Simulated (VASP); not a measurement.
# B, relaxation of the atoms: which settings are enough?

B, P1 (no. 1), 12 atoms in the cell. PBE, relaxation of the atoms; PAW potentials B (PBE set). VASP 6.6.1.

Wanted: energy within 1 meV/atom; two shortest distances of each atom within 0.01 Å.

POSCAR:
```
B
1.0
    2.4589500000      1.4196754444      4.1935000000
   -2.4589500000      1.4196754444      4.1935000000
    0.0000000000     -2.8393508888      4.1935000000
B
12
Direct
    0.7920100000      0.7790600000      0.3583230000
    0.3606820000      0.8036070000      0.7670190000
    0.7778090000      0.3803050000      0.7718430000
    0.6378040000      0.2168840000      0.2241970000
    0.2066440000      0.2241810000      0.6310640000
    0.2281480000      0.6174820000      0.2193920000
    0.9765660000      0.9953840000      0.3510870000
    0.3583960000      1.0063680000      0.9747720000
    0.9351080000      0.3648630000      1.0200450000
    0.6504160000      0.0156780000      0.0083800000
    0.0287200000     -0.0341640000      0.6700880000
    0.0476980000      0.6303500000      0.0037900000
```

The series start from Force threshold EDIFFG (eV/Å): -0.02; Electronic threshold EDIFF (eV): 1e-6; Relaxation method: conjugate gradient, POTIM 0.5; Mixing and least electronic steps: default. Each series keeps the choices made before it, and each single choice may use up half of a tolerance.

## Force threshold EDIFFG (eV/Å)

| Force threshold EDIFFG (eV/Å) | Energy less reference (meV/atom) | Two shortest distances of each atom, largest deviation (Å) |
|---|---|---|
| -0.1 | 0.0 | 0.003 |
| -0.05 | 0.0 | 0.001 |
| -0.03 | 0.0 | 0.001 |
| -0.02 | 0.0 | 0.000 |
| -0.01 | 0.0 | 0.000 |
| -0.005 | 0.0 | 0.000 |
| -0.002 (reference) | 0.0 | 0.000 |

Chosen: -0.1, the loosest value from which every tighter one stays within half of the tolerance.

## Electronic threshold EDIFF (eV)

| Electronic threshold EDIFF (eV) | Energy less reference (meV/atom) | Two shortest distances of each atom, largest deviation (Å) | SCF iterations |
|---|---|---|---|
| 0.001 | 0.0 | 0.000 | 48 |
| 0.0001 | 0.0 | 0.000 | 56 |
| 1e-5 | 0.0 | 0.000 | 66 |
| 1e-6 | 0.0 | 0.000 | 78 |
| 1e-7 (reference) | 0.0 | 0.000 | 93 |

Chosen: 0.001.

## Relaxation method

| Relaxation method | Energy less reference (meV/atom) | Two shortest distances of each atom, largest deviation (Å) |
|---|---|---|
| conjugate gradient, POTIM 0.5 | 0.0 | 0.000 |
| conjugate gradient, POTIM 0.2 | 0.0 | 0.003 |
| conjugate gradient, POTIM 1.0 | 0.0 | 0.001 |
| quasi-Newton, POTIM 0.5 | 0.0 | 0.002 |
| quasi-Newton, POTIM 0.3, 10 steps kept | 0.0 | 0.002 |
| quasi-Newton, POTIM 0.5, at least 5 electronic steps | 0.0 | 0.003 |
| damped dynamics, POTIM 0.2, SMASS 0.4 | 0.0 | 0.003 |
| damped dynamics, POTIM 0.4, SMASS 0.8 | no result | no result |
| velocity quench, POTIM 0.1 | 0.0 | 0.002 |

Chosen: quasi-Newton, POTIM 0.5; it ran faster than the first row here, though the host's load varied.

## Mixing and least electronic steps

| Mixing and least electronic steps | Energy less reference (meV/atom) | Two shortest distances of each atom, largest deviation (Å) | SCF iterations |
|---|---|---|---|
| default | 0.0 | 0.000 | 28 |
| MAXMIX 40 | -0.1 | 0.004 | 30 |
| NELMIN 4 | 0.0 | 0.000 | 31 |
| NELMIN 4, MAXMIX 40 | -0.1 | 0.004 | 35 |
| ALGO Fast | 0.0 | 0.001 | 31 |

Chosen: default.

## All choices together

| Input | Energy less reference (meV/atom) | Two shortest distances of each atom, largest deviation (Å) |
|---|---|---|
| program defaults (naive) | 0.0 | 0.002 |
| chosen settings | 0.1 | 0.004 |
| reference settings throughout | 0.0 | 0.000 |

The tolerance is met.

## The input

INCAR:
```
SYSTEM = B
ALGO     = Normal         ! electronic algorithm
EDIFF    = 0.001          ! SCF threshold, eV
EDIFFG   = -0.1           ! ionic threshold
ENCUT    = 400            ! plane-wave cutoff, eV
IBRION   = 1              ! ionic algorithm
ISIF     = 2              ! what is computed and relaxed
ISMEAR   = 0              ! smearing method
KPAR     = 8            
LASPH    = .TRUE.         ! aspherical terms in the spheres
LCHARG   = .FALSE.        ! write CHGCAR
LREAL    = .FALSE.        ! projectors in reciprocal space
LWAVE    = .FALSE.        ! write WAVECAR
NELM     = 100            ! most SCF steps
NSW      = 150            ! ionic steps
POTIM    = 0.5            ! step
PREC     = Normal         ! precision mode
SIGMA    = 0.05           ! smearing width, eV
```

KPOINTS:
```
k-points
0
Gamma
  4 4 4
```

Commands:
```
cat potpaw_PBE.64/B/POTCAR > POTCAR
mpirun -np 8 vasp_std > vasp.out
```

The naive input happens to agree within the tolerance here, in 34 s.

Limits: the start was distorted on purpose (atoms moved at random), so the space group given is the start's and not the crystal's.

The chosen input took VASP 6.6.1 29 s on 8 cores (AMD EPYC 7R43 (Zen 3)), a shared host.

## An input that fails: ionic step far too long

VASP's message: internal error in: us.F  at line: 1398 internal ERROR SETYLM_AUG: 11 -23 50 50 10 1 -24 If you are not a developer, you should not encounter this problem. Please submit a bug report.

Changes against the starting input:
```
- NELM = 100
- IBRION = 2
- NSW = 150
- POTIM = 0.5
+ NELM = 60
+ IBRION = 3
+ NSW = 30
+ POTIM = 5.0
+ SMASS = 0.4
```
